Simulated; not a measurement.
Method: DFT PBE, scalar-relativistic, plane waves, PAW. Settings: cutoff 420 eV, Γ-centred meshes spaced at most about 0.3 Å⁻¹, and about 0.25 Å⁻¹ or finer for metals (2π included), Gaussian smearing. No spin polarisation.

Each guess is relaxed in cell and atoms at zero pressure, on a coarse mesh first where it starts far from rest and then on a converged one. The steps can't lower the symmetry of the start, but it can rise. Energies are static (0 K, no zero-point motion).

Two unrelaxed guesses for SnW2:

A.

```
Sn W
1.0
     3.94920    0.00000    0.00000
     0.00000    3.94920    0.00000
     0.00000    0.00000    6.97395
Sn W
2 4
Direct
  0.50000 0.00000 0.27500
  0.00000 0.50000 0.72500
  0.00000 0.00000 0.00000
  0.50000 0.50000 0.00000
  0.50000 0.00000 0.67500
  0.00000 0.50000 0.32500
```

B.

```
Sn W
1.0
     0.00000    3.93632    3.93632
     3.93632    0.00000    3.93632
     3.93632    3.93632    0.00000
Sn W
2 4
Direct
  0.25000 0.25000 0.25000
  0.00000 0.00000 0.00000
  0.62500 0.12500 0.62500
  0.62500 0.62500 0.12500
  0.12500 0.62500 0.62500
  0.62500 0.62500 0.62500
```

Question: Do they relax into the same structure? If not, which is lower?

Answer: No. A ends lower, by 181 meV/atom. A: P4/nmm at 18.1 Å³/atom → P4/nmm (Cu2Sb type) at 20.0 Å³/atom; B: Fd-3m at 20.3 Å³/atom → Fd-3m (cubic Laves (C15) type) at 18.7 Å³/atom. Counting all near atoms (those within 1.25 times the shortest distance at each site; a plus sign parts nearer from farther groups; a slash parts the counts of unlike sites), the end of A has Sn 9, W 9/4+8 and the end of B has Sn 16, W 6+6. End of A. Conventional cell: a = 4.274 Å, c = 6.585 Å. Sn is surrounded by 9 W at 2.88–3.08 Å; W on a site of symmetry -4m2 has 4 W at 2.65 Å, 4 W at 3.02 Å and 4 Sn at 3.03 Å; around W on a site of symmetry 4mm lie 4 W at 2.65 Å, 1 Sn at 2.88 Å and 4 Sn at 3.08 Å. End of B. Conventional cell: a = 7.659 Å. Around Sn lie 12 W at 3.18 Å and 4 Sn at 3.32 Å; W is surrounded by 6 W at 2.71 Å and 6 Sn at 3.18 Å.

Ends held by symmetry can be saddle points. Even the lowest of the cells shown lies +0.46 eV/atom against the elements. These runs have no spin–orbit coupling, which can matter for W.

Some structure types and database cells were kept out of the candidates from the start, so a known form may be missing.
